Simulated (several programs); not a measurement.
## Zr2CO2 (MXene monolayer) from semi-empirical methods to plane-wave DFT

Zr2CO2 (MXene monolayer), relaxed with r2SCAN in the unnamed code, was computed with several methods. In-plane lattice: a = 3.301 Å, b = 3.301 Å, γ = 120.0°; thickness between the outer nuclei 4.61 Å. C has 6 Zr at 2.36 Å; Zr has 3 O at 2.11 Å and 3 C at 2.36 Å; O has 3 Zr at 2.11 Å. Spin-unpolarised throughout. Whether this structure exists isn't addressed.

```xyz
5
Lattice="3.3015 0.0000 0.0000 -1.6507 2.8592 0.0000 0.0000 0.0000 33.2000" Properties=species:S:1:pos:R:3 pbc="T T F"
C     0.0000    0.0000   10.0000
Zr    0.0000    1.9061   11.3990
Zr    1.6507    0.9531    8.6010
O     1.6507    0.9531   12.3059
O     0.0000    1.9061    7.6941
```
Two periodic directions, a and b.

Gaps and times are for a single point on this cell. Times are rough, from shared hosts (Arm Neoverse V2), and each method has its own mesh and cell size. PM6 (MOPAC), PM7 (MOPAC), GFN1-xTB (tblite), GFN2-xTB (tblite) treat a cluster of cells at its zone centre, which samples few k points: where these miss a band edge, the gap comes out too large for that reason alone. Gaps from k meshes are read at a limited set of points (mesh, symmetry points, PBE's band edges), so each method's own least gap may be somewhat smaller. xTB and the PM methods were fitted mostly to molecules, and can miss a solid's gap by electronvolts. Times of the plane-wave rungs are withheld (a dash), since they come from other jobs, hosts and meshes; the meshes of hybrids and Hartree-Fock don't converge their gaps to the digits shown. GLLB-SC's gap includes the derivative discontinuity. d marks a direct gap, i an indirect one (no mark: not told apart), a dash a value that wasn't computed or didn't pass its checks.

| method | kind | gap (eV) | atoms computed | processor time |
| --- | --- | --- | --- | --- |
| GFN1-xTB (tblite) | tight binding | 0.72 | cluster | – |
| GFN2-xTB (tblite) | tight binding | 0.60 | cluster | – |
| light PBE (260 eV, its own mesh) | light plane-wave | 0.95 i | 5 | 3 s |
| PM7 (MOPAC) | semi-empirical | 5.21 | cluster | – |
| PBE | semilocal | 0.97 i | 5 | – |
| LDA | semilocal | 0.91 i | 5 | – |
| r2SCAN | semilocal | 1.25 i | 5 | – |
| PM6 (MOPAC) | semi-empirical | 4.19 | cluster | – |
| GLLB-SC (GPAW) | model potential | 1.97 | 5 | – |
| PBE+SOC | semilocal | 0.96 i | 5 | – |
| PBE0 | hybrid | 2.37 i | 5 | – |
| HSE06 | hybrid | 1.69 i | 5 | – |
| r2SCAN0 | hybrid | 2.58 i | 5 | – |

Against HSE06 (1.69 eV) the nearest gap at the points sampled is that of GLLB-SC (GPAW) (+0.28 eV) and the farthest that of PM7 (MOPAC) (+3.52 eV). HSE06 is only a yardstick of convenience, and nearness to it can be luck.

Only the rows marked +SOC include spin-orbit coupling.
